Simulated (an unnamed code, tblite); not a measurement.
# TeWSe with GFN2-xTB from a Python script

These are simulated results from tblite 0.8.0, not measurements. The cell was built from a prototype and was relaxed with r2SCAN in plane waves (unnamed code). It may be hypothetical. It is a single sheet, repeated along a and b, with vacuum along c. All runs are without spin polarisation.

The sheet's in-plane cell has a = 3.412 Å, b = 3.412 Å (γ = 120.0°), and its outermost atoms lie 3.52 Å apart along the normal. W has 3 Se at 2.54 Å and 3 Te at 2.75 Å; Se has 3 W at 2.54 Å; Te has 3 W at 2.75 Å.

tblite solves periodic systems at the zone centre alone, so the script builds a cluster of 3×3×1 conventional cells (27 atoms), which folds in a coarse mesh of k points.

The script, run.py:

```python
import json
from ase import Atoms
from ase.build import make_supercell
from ase.units import Bohr, GPa, Hartree
from tblite.interface import Calculator

atoms = Atoms(['W', 'Se', 'Te'],
              cell=[[3.412363, 0.0, 0.0], [-1.706182, 2.955193, 0.0], [0.0, 0.0, 30.936411]],
              scaled_positions=[[-0.0, -0.0, 0.294313], [0.333333, 0.666667, 0.346139], [0.666667, 0.333333, 0.232307]],
              pbc=True)
cluster = make_supercell(atoms, [[3, 0, 0], [0, 3, 0], [0, 0, 1]])
calc = Calculator('GFN2-xTB', cluster.numbers, cluster.positions / Bohr, lattice=cluster.cell[:] / Bohr, periodic=cluster.pbc)
calc.set('temperature', 0.02 / Hartree)
calc.set('max-iter', 150)
res = calc.singlepoint()
levels = res.get('orbital-energies') * Hartree
nv = round(res.get('orbital-occupations').sum() / 2)
cells = len(cluster) // len(atoms)
out = {'energy_per_cell': res.get('energy') * Hartree / cells, 'homo': levels[nv - 1], 'lumo': levels[nv],
       'stress': (-res.get('virial') * Hartree / cluster.get_volume() / GPa).tolist(), 'charges': res.get('charges')[:len(atoms)].tolist(), 'electrons': 2 * nv / cells}
json.dump(out, open('results.json', 'w'))
for key, value in out.items():
    print(key, value)
```

Command: `python run.py`.

What it printed:

```
------------------------------------------------------------
  cycle        total energy    energy error   density error
------------------------------------------------------------
      1     -75.08795012035  -7.5269374E+01   7.3177324E-01
      2      171.6887433053   2.4677669E+02   5.1643586E+00
      3     -70.15505310890  -2.4184380E+02   9.1187116E-01
      4     -69.99029139370   1.6476172E-01   5.4707922E-01
      5     -79.95503934307  -9.9647479E+00   2.6895718E-01
      6     -79.25270186262   7.0233748E-01   1.4888398E-01
      7     -79.80284000098  -5.5013814E-01   1.3468740E-01
      8     -79.91727110295  -1.1443110E-01   1.8240928E-01
      9     -80.22420161108  -3.0693051E-01   1.0538616E-01
     10     -80.25825765504  -3.4056044E-02   1.3513236E-01
     11     -80.52202706995  -2.6376941E-01   7.9968436E-02
     12     -80.53080526358  -8.7781936E-03   6.5968455E-02
     13     -80.53417048470  -3.3652211E-03   6.1219401E-02
     14     -80.52371442052   1.0456064E-02   7.8140401E-02
     15     -80.52663796420  -2.9235437E-03   4.4618016E-02
     16     -80.53247424936  -5.8362852E-03   3.2285902E-02
     17     -80.53478112473  -2.3068754E-03   2.7781855E-02
     18     -80.54002928866  -5.2481639E-03   2.9798418E-02
     19     -80.54994241728  -9.9131286E-03   1.4340613E-02
     20     -80.55089643283  -9.5401555E-04   1.2792617E-02
     21     -80.55128947927  -3.9304644E-04   1.2321193E-02
     22     -80.55157580342  -2.8632416E-04   1.2112325E-02
     23     -80.55133317259   2.4263083E-04   1.2773115E-02
     24     -80.55068289605   6.5027654E-04   1.6151855E-02
     25     -80.55204935687  -1.3664608E-03   1.2268613E-02
     26     -80.55282690082  -7.7754396E-04   1.1718015E-02
     27     -80.55450313425  -1.6762334E-03   1.0223897E-02
     28     -80.55756172223  -3.0585880E-03   8.1596222E-03
     29     -80.55910541496  -1.5436927E-03   4.8464486E-03
     30     -80.55923725785  -1.3184289E-04   3.6140052E-03
     31     -80.55934350331  -1.0624545E-04   4.1578642E-03
     32     -80.55947383012  -1.3032681E-04   1.9879182E-03
     33     -80.55948244948  -8.6193566E-06   1.7744350E-03
     34     -80.55948545769  -3.0082147E-06   1.7711356E-03
     35     -80.55949170319  -6.2454993E-06   1.0917499E-03
     36     -80.55949487889  -3.1757037E-06   9.3443860E-04
     37     -80.55949540902  -5.3012450E-07   8.1022381E-04
     38     -80.55949466929   7.3973224E-07   6.5325939E-04
     39     -80.55949625472  -1.5854351E-06   4.8231446E-04
     40     -80.55949608340   1.7132569E-07   5.5268590E-04
     41     -80.55949592182   1.6158130E-07   6.5045877E-04
     42     -80.55949564032   2.8149056E-07   6.8858161E-04
     43     -80.55949486474   7.7558497E-07   7.4969954E-04
     44     -80.55949552397  -6.5923174E-07   7.0086001E-04
     45     -80.55949565794  -1.3396543E-07   6.5374398E-04
     46     -80.55949580568  -1.4773899E-07   6.0084896E-04
     47     -80.55949611193  -3.0625253E-07   4.4740509E-04
     48     -80.55949610562   6.3069621E-09   4.4804394E-04
     49     -80.55949600647   9.9147897E-08   4.5720080E-04
     50     -80.55949608628  -7.9802419E-08   4.0433503E-04
     51     -80.55949620728  -1.2100013E-07   3.1005465E-04
     52     -80.55949649590  -2.8862294E-07   1.1152527E-04
     53     -80.55949644413   5.1771195E-08   1.1181733E-04
     54     -80.55949638794   5.6189549E-08   1.0426796E-04
     55     -80.55949641133  -2.3390143E-08   9.8453580E-05
     56     -80.55949638997   2.1354239E-08   1.0384417E-04
     57     -80.55949636298   2.6996318E-08   1.1018946E-04
     58     -80.55949637169  -8.7129024E-09   1.0799006E-04
     59     -80.55949638348  -1.1785858E-08   1.0484826E-04
     60     -80.55949648415  -1.0067680E-07   7.2133938E-05
     61     -80.55949650418  -2.0025084E-08   6.4401279E-05
     62     -80.55949655827  -5.4088872E-08   3.7910798E-05
     63     -80.55949657064  -1.2376915E-08   2.3633449E-05
     64     -80.55949657117  -5.2864380E-10   2.3029759E-05
     65     -80.55949657415  -2.9778136E-09   1.9147035E-05
------------------------------------------------------------

energy_per_cell -243.57061768976675
homo -10.137580445738113
lumo -10.13495038834722
stress [[-0.7063392535959506, -9.883581588794883e-06, 2.4532211626181373e-05], [-9.883581588789323e-06, -0.7063535682505202, -1.7558267238495937e-05], [2.4532211626258562e-05, -1.7558267238355086e-05, 0.10881998385582428]]
charges [-0.13762413766438686, 0.03637834526562964, 0.10121557083727886]
electrons 18.0
```

The cycle table is in hartree for the whole cluster, and the lines after it are in eV (the energy for one cell). The printed stress is in GPa and positive in compression, and the pressure is its mean diagonal, here averaged over the vacuum too.

GFN2-xTB gives no gap at the points read. On the same cell, plane-wave PBE (unnamed code, 12×12×1 k points and the special points) gives a level spacing of 0.01 eV, too small to call a gap and r2SCAN no gap at the points read; on shared hosts these took about 18 and 44 core-seconds on the 3-atom cell. Spin-orbit coupling, left out in all these runs, can cut or reorder the gap by tenths of an eV, up to about 1 eV with Pb or Bi.

xTB was fitted mostly to molecules, and a small cluster samples few k points, so gaps, pressures and kinks along a curve can be far from a solid's.

Spin-orbit coupling is left out, which matters wherever the heavy atoms make up the band edges.
